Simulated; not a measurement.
**Bands of CsCl**

```
Cs Cl
1.0
     0.00000    3.91024    3.91024
     3.91024    0.00000    3.91024
     3.91024    3.91024    0.00000
Cs Cl
1 1
Direct
  0.00000 0.00000 0.00000
  0.25000 0.25000 0.25000
```

Atoms are numbered in the order listed.

The structure comes from a relaxation in the same program, started in the zincblende type, and has space group F-43m. Whether it is a known phase or the ground state wasn't checked.

Computed with an electronic-structure code, DFT, PBE, all-electron LAPW, Dirac equation with spin-orbit coupling.

Numerical set-up: a Γ-centred 10×10×10 k mesh, Fermi–Dirac smearing of 0.03 eV, basis error target 1 meV/atom, no spin polarisation.

Points in fractions of the reciprocal vectors of this cell: Γ (0, 0, 0), X (-0.5, -0.5, 0), U (-0.375, -0.375, 0.25), K (-0.375, 0, 0.375), L (0, 0, 0.5), W (-0.5, -0.25, 0.25). The path joins them by straight lines in the order Γ–X–U–K–Γ–L–W–X; legs that retrace an earlier one aren't tabulated. Energies are in eV from the top of the valence band.

(1) List the levels at L between -5 and 5 eV.

(2) List the levels at X between -5 and 5 eV.

(3) List the levels at U between -5 and 5 eV.

(4) What is the band gap?

## Answers

(1) -0.25 (×2), -0.20 (×2), -0.11 (×2).

(2) -0.42 (×2), -0.04 (×2), -0.03 (×2).

(3) -0.37, -0.32, -0.10, -0.09, -0.05, -0.04.

(4) 4.29 eV, indirect from W (-0.5, -0.25, 0.25) to Γ.

Time and hardware: the run behind this (2 atoms in its input) needed 96 s on one thread of Arm Neoverse V2. The command was `dft run input.yaml --threads 1 --pin off --max-ram 2048MiB --backend cpu --events-out ev --progress --plain --runs-dir out`. The host was shared, so the time is rough. The program was a development build.
